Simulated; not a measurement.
The elements of this relaxed trial crystal are hidden behind letters.

```
lattice vectors (Å)
   3.2444   -6.3365    0.0000
   3.2444    6.3365    0.0000
   0.0000    0.0000    6.4183
fractional positions
X 0.3938 0.1062 0.7500
X 0.1062 0.3938 0.2500
X 0.6062 0.8938 0.2500
X 0.8938 0.6062 0.7500
X 0.5000 0.5000 0.5000
X 0.0000 0.0000 0.0000
Z 0.3169 0.6831 0.8705
Z 0.1831 0.8169 0.3705
Z 0.6831 0.3169 0.1295
Z 0.8169 0.1831 0.6295
```

The calculation used an electronic-structure code, DFT PBE, scalar-relativistic, plane waves, PAW. Cutoff 420 eV, Γ-centred 6×6×6 mesh (10-atom cell), Gaussian smearing of 0.10 eV, no spin polarisation.

| Quantity | Value |
| --- | --- |
| Space group | Cmce (No. 64) |
| Conventional cell | a = 6.489 Å, b = 12.673 Å, c = 6.418 Å |
| Volume per atom | 26.39 Å³ |
| Density | 5.14 g/cm³ |
| Energy over the elements | −0.53 eV/atom |
| Gap on the 6×6×6 mesh of the 10-atom cell | 0 eV (the bands overlap slightly) |

Energies are uncorrected and count from the elements' standard states at the same level.

Problem. X is a d-block element of period 5 and Z is a p-block element of period 3. Which elements are they?

Solution. X = Cd, Z = Cl, so the formula is Cd3Cl2. Density times volume gives a mean mass of 5.14 × 26.39/1.6605 = 81.7 u per atom, and this set has 81.6 u. Among the elements that the hints allow, noble gases aside, only these give it. Around Cd on a site of symmetry 2 lie 4 Cl at 2.84–2.97 Å, 2 Cd at 2.92 Å and 2 Cd at 3.24 Å; Cd on a site of symmetry 2/m has 4 Cd at 2.92 Å and 2 Cl at 3.32 Å; around Cl lie 4 Cd at 2.84–2.97 Å and 1 Cd at 3.32 Å.

The zero gap may come from the functional, which often closes small gaps, or the cell may be a true semimetal. Symmetry constrained the relaxation, so the result can be a saddle point. Another cell of the same search, in P-1, lies 68 meV/atom lower, so this cell isn't the stable form at this level.

Cost: 3 of the runs behind this (PBE cell relaxation; inputs of 5 to 10 atoms) took 82 s to 9.9 min of wall time each, on one thread of Arm Neoverse V1. Launch command: `dft run input.yaml --threads 1 --pin off --max-ram 2560MiB --backend cpu --events-out ev --progress --plain --runs-dir out`. The hosts were shared, so the times are rough. The program was a development build.
